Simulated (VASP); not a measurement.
# Cu (P6/mmm) in VASP: notebook, part 2 of 2

VASP 6.6.1. Earlier steps stand in the parts before.

### Step 3. Single point, PBEsol

This run uses another cell than the first one, of 12.29 Å³/atom, 1.056 times its volume.

Input file INCAR:

```
SYSTEM = Cu
  PREC = Accurate
  ENCUT = 520
  EDIFF = 1E-6
  ISMEAR = 0
  SIGMA = 0.1
  LREAL = .False.
  LASPH = .True.
  NELM = 100
  ALGO = Fast
  ISIF = 2
  LWAVE = .False.
  LCHARG = .False.
  GGA = PS
  NBANDS = 12
```

Input file KPOINTS:

```
regular mesh
0
Gamma
  27 27 22
  0 0 0
```

Input file POSCAR:

```
Cu
1.0
    2.4423479416      0.0000000000      0.0000000000
   -1.2211739708      2.1151353623      0.0000000000
    0.0000000000      0.0000000000      2.3783001839
Cu
1
Direct
    0.0000000000      0.0000000000      0.0000000000
```

Potentials or basis: VASP PAW PBE potentials, release 64 (Cu).

Started as:

```bash
cat potpaw_PBE.64/Cu/POTCAR > POTCAR
mpirun -np 1 vasp_std > vasp.out
```

It took 45 s on 1 thread of Intel Xeon 6975P-C (Granite Rapids), shared host; peak memory 0.23 GiB.

The run converged. Its results:

```
Free energy            : -4.0152 eV
Pressure               : 1.4 GPa
Band gap on the k mesh : none (metal or under the smearing width)
```

Stress tensor (GPa, compression positive):
```
1.48 0.00 0.00
0.00 1.48 0.00
0.00 0.00 1.17
```

Levels at points of the mesh, in eV from the Fermi level:
```csv
k point,band 3,band 4,band 5,band 6,band 7,band 8,band 9,band 10
"(0.00, 0.00, 0.00)",-2.93,-2.93,-1.47,-1.47,17.11,21.73,22.97,24.59
"(0.00, 0.00, 0.50)",-2.74,-2.18,-2.18,-2.09,1.80,27.44,29.57,30.19
```

Caveat: the PAW data sets were made with another functional, which shifts forces and pressure a little.

### Step 4. Relaxation of cell and atoms, PBEsol

This run uses another cell than the first one, of 12.28 Å³/atom, 1.056 times its volume.

Input file INCAR:

```
  ALGO = Fast
  EDIFF = 1E-6
  EDIFFG = -0.01
  ENCUT = 600
  GGA = PS
  IBRION = 2
  ISIF = 3
  ISMEAR = 0
  LASPH = T
  LCHARG = F
  LREAL = F
  LWAVE = F
  NELM = 100
  NSW = 100
  PREC = Accurate
  SIGMA = 0.1
```

Input file KPOINTS:

```
k-points
0
Gamma
  27 27 22
```

Input file POSCAR:

```
Cu
1.0
    2.4413453846      0.0000000000      0.0000000000
   -1.2206726923      2.1142671224      0.0000000000
    0.0000000000      0.0000000000      2.3800302055
Cu
1
Direct
    0.0000000000      0.0000000000      0.0000000000
```

Started as:

```bash
cat potpaw_PBE.64/Cu/POTCAR > POTCAR
mpirun -np 1 vasp_std > vasp.out
```

Run time: 2.1 min. Hardware: 1 thread of Intel Xeon 6975P-C (Granite Rapids), shared host; peak memory 0.25 GiB.

It converged, with:

```
Free energy                            : -4.0153 eV
Relaxed volume                         : 12.37 Å³/atom
Relaxed cell                           : a = 2.448 Å, b = 2.448 Å, c = 2.383 Å, α = 90.00°, β = 90.00°, γ = 120.00°
Space group after relaxing (to 0.05 Å) : P6/mmm (No. 191)
Energy gained by relaxing              : 0.1 meV/atom
Ionic steps                            : 6
Pressure after relaxing                : -0.1 GPa
Band gap on the k mesh                 : none (metal or under the smearing width)
```

Step by step:
```tsv
step	energy change (eV)	largest force (eV/Å)	pressure (GPa)	volume (Å³)
1	0.0000	0.0000	0.55	12.28
2	-0.0001	0.0000	-0.23	12.36
3	-0.0002	0.0000	0.55	12.34
4	-0.0001	0.0000	0.01	12.35
5	-0.0001	0.0000	0.11	12.35
6	-0.0001	0.0000	-0.10	12.37
```

Final structure:
```yaml
crystal:
  lattice:
    - [2.44799, 0.00000, 0.00000]
    - [-1.22400, 2.12003, 0.00000]
    - [0.00000, 0.00000, 2.38255]
  atoms:
    - { symbol: Cu, position: [0.00000, 0.00000, 0.00000] }
```

Levels at points of the mesh, in eV from the Fermi level:
| k point | band 2 | band 3 | band 4 | band 5 | band 6 | band 7 | band 8 | band 9 |
| --- | --- | --- | --- | --- | --- | --- | --- | --- |
| (0.00, 0.00, 0.00) | -4.23 | -2.91 | -2.91 | -1.46 | -1.46 | 17.06 | 21.66 | 22.91 |
| (0.00, 0.00, 0.50) | -2.72 | -2.72 | -2.17 | -2.17 | -2.07 | 1.78 | 27.37 | 29.94 |

Caveat: the PAW data sets were made with another functional, which shifts forces and pressure a little.

### Step 5. Single point, PBEsol

This run uses another cell than the first one: it holds 2 atoms, not 1.

Input file INCAR:

```
SYSTEM = Cu
ALGO     = Normal         ! electronic algorithm
EDIFF    = 1E-7           ! SCF threshold, eV
ENCUT    = 520            ! plane-wave cutoff, eV
GGA      = PS             ! functional
ISIF     = 2              ! what is computed and relaxed
ISMEAR   = 0              ! smearing method
LASPH    = .True.         ! aspherical terms in the spheres
LCHARG   = .True.         ! write CHGCAR
LELF     = .True.         ! ELF
LREAL    = .False.        ! projectors in reciprocal space
LVHAR    = .True.       
LWAVE    = .False.        ! write WAVECAR
NBANDS   = 18             ! bands
NELM     = 100            ! most SCF steps
PREC     = Accurate       ! precision mode
SIGMA    = 0.1            ! smearing width, eV
```

Input file KPOINTS:

```
k-points
0
Gamma
  9 9 9
  0 0 0
```

Input file POSCAR:

```
Cu
1.0
    1.5501307534      0.8949684078      2.8745316323
   -1.5501307534      0.8949684078      2.8745316323
    0.0000000000     -1.7899368155      2.8745316323
Cu
2
Direct
    0.2275400000      0.2275400000      0.2275400000
    0.7724600000      0.7724600000      0.7724600000
```

Potentials or basis: VASP PAW PBE potentials, release 64 (Cu).

Started as:

```bash
cat potpaw_PBE.64/Cu/POTCAR > POTCAR
mpirun -np 1 vasp_std > vasp.out
```

OUTCAR:

```text
SYSTEM = Cu
   EDIFF = 1E-7
   ENCUT = 520
   GGA = PS
   ISIF = 2
   ISMEAR = 0
   LASPH = .True.
   LREAL = .False.
   NELM = 100
   PREC = Accurate

 ion  position               nearest neighbor table
   1  0.228  0.228  0.228-   2 2.08   2 2.08   2 2.08   2 2.56   2 2.56   2 2.56
   2  0.772  0.772  0.772-   1 2.08   1 2.08   1 2.08   1 2.56   1 2.56   1 2.56

  LATTYP: Found a trigonal (rhomboedric) cell.
 ALAT       =     3.3862672530
 COS(alpha) =     0.5808936906

  Lattice vectors:
[... 693 lines left out ...]

------------------------ aborting loop because EDIFF is reached ----------------------------------------

  FORCE on cell =-STRESS in cart. coord.  units (eV):
  Direction    XX          YY          ZZ          XY          YZ          ZX
  --------------------------------------------------------------------------------------
  -------------------------------------------------------------------------------------
  Total        4.9071510      4.9071510      3.7441741      0.0000000      0.0000000      0.0000000
  in kB      328.5834025    328.5834025    250.7103377      0.0000000      0.0000000      0.0000000
  external PRESSURE =     302.6257142 kB  Pullay stress =       0.0000000 kB

 VOLUME and BASIS-vectors are now :
 -----------------------------------------------------------------------------
  energy-cutoff  :      520.00
  volume of cell :       23.93
      direct lattice vectors                 reciprocal lattice vectors
     1.550130753  0.894968408  2.874531632     0.322553436  0.186226313  0.115960920
    -1.550130753  0.894968408  2.874531632    -0.322553436  0.186226313  0.115960920
     0.000000000 -1.789936815  2.874531632     0.000000000 -0.372452626  0.115960920

 POSITION                                       TOTAL-FORCE (eV/Angst)
 -----------------------------------------------------------------------------------
      0.00000      0.00000      1.96221         0.000000      0.000000      4.547222
      0.00000      0.00000      6.66138         0.000000     -0.000000     -4.547222
 -----------------------------------------------------------------------------------
    total drift:                               -0.000000      0.000000     -0.000000

  FREE ENERGIE OF THE ION-ELECTRON SYSTEM (eV)
  ---------------------------------------------------
  free  energy   TOTEN  =        -6.6564265168 eV

  energy  without entropy=       -6.6532159658  energy(sigma->0) =       -6.65482124
```

stdout:

```text
POSCAR found type information on POSCAR Cu
 POSCAR found :  1 types and       2 ions
 scaLAPACK will be used
 -----------------------------------------------------------------------------
|                                                                             |
|                                                                             |
|     You enforced a specific xc type in the INCAR file but a different       |
|     I HOPE YOU KNOW WHAT YOU ARE DOING!                                     |
|                                                                             |
 -----------------------------------------------------------------------------

 LDA part: xc-table for (Slater+PW92), standard interpolation
 POSCAR, INCAR and KPOINTS ok, starting setup
 FFT: planning ... GRIDC
 FFT: planning ... GRID_SOFT
 FFT: planning ... GRID
 WAVECAR not read
 entering main loop
```

It took 27 s on 1 thread of Intel Xeon 6975P-C (Granite Rapids), shared host; peak memory 0.16 GiB.

What came out:

| Property | Result |
| --- | --- |
| Free energy | -6.6564 eV |
| Pressure | 30.3 GPa |
| Largest force | 4.547 eV/Å |
| Band gap on the k mesh | none (metal or under the smearing width) |

Forces in eV/Å, atoms in the order of the input:
```
Cu   0.000  0.000  4.547
Cu   0.000  0.000 -4.547
```

Levels at points of the mesh, in eV from the Fermi level:
| k point | band 8 | band 9 | band 10 | band 11 | band 12 | band 13 | band 14 | band 15 |
| --- | --- | --- | --- | --- | --- | --- | --- | --- |
| (0.00, 0.00, 0.00) | -1.40 | -1.40 | -0.83 | -0.83 | 9.21 | 12.69 | 12.69 | 13.15 |

Caveat: the pressure on the cell as given is tens of GPa; the PAW data sets were made with another functional, which shifts forces and pressure a little.

### Step 6. The runs side by side

| task | cell | k mesh | cutoff (eV) | gap on the mesh (eV) | pressure (GPa) |
| --- | --- | --- | --- | --- | --- |
| single point | P6/mmm, 11.63 Å³/atom | 9 × 9 × 8 | 520 | none | 9.5 |
| single point | P6/mmm, 12.29 Å³/atom | 27 × 27 × 22 | 520 | none | 1.4 |
| relaxation of cell and atoms | relaxed | 27 × 27 × 22 | 600 | none | -0.1 |
| single point | R-3m, 11.96 Å³/atom | 9 × 9 × 9 | 520 | none | 30.3 |

Alike in all rows: level PBEsol; potentials or basis VASP PAW PBE potentials, release 64 (Cu); no spin polarisation; smearing gaussian 0.1 eV.

Every run on the cell as given and a fine mesh finds a metal.

Caveats: the PAW data sets were made with another functional, which shifts forces and pressure a little; the pressure on the cell as given is tens of GPa (some runs).

Absolute energies hang on the potentials; compare differences alone.
